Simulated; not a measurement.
# Structures of KCo₃: which is lowest?

Plane-wave DFT with scalar-relativistic PAW potentials, cutoff 420 eV, Γ-centred meshes chosen by cell and gap, Gaussian smearing with energies taken to zero width. Every cell was relaxed (cell and atoms) in a run of its own, within the symmetry of its start. Functional: PBE.

Relaxed structures (starts from databases or built by putting these elements on another compound's sites):
A. Pm-3m, 4 atoms in the computed cell, a = 3.977 Å; sites (symmetry × multiplicity) K m-3m × 1, Co 4/mm.m × 3; start: built
B. Pm-3n, 8 atoms in the computed cell, a = 5.054 Å; sites (symmetry × multiplicity) K m-3. × 2, Co -4m.2 × 6; start: built

Task: Rank them by energy. Could pressure change the order?

Result:
| structure | group | E − E(lowest) (meV/atom) | V (Å³/atom) | gap on mesh (eV) |
| --- | --- | --- | --- | --- |
| A | Pm-3m | 0.0 | 15.73 | 0.00 |
| B | Pm-3n | 19.7 | 16.13 | 0.00 |

A is lowest, 20 meV/atom under B. The lowest is also the densest of these, so pressure wouldn't bring one of the others in at first order. Other structures may lie lower than all of these, and vibrations aren't counted.

Magnetic cells started from one order each; another order can shift an energy by tens of meV per atom.

Two timed runs behind this (PBE cell relaxation; inputs of 4 to 8 atoms) took 2.6 min of wall time each, on one thread of Arm Neoverse V2. Launch command: `dft run input.yaml --threads 1 --pin off --max-ram 2560MiB --backend cpu --events-out ev --progress --plain --runs-dir out`. The hosts were shared with other jobs. The program was a development build.
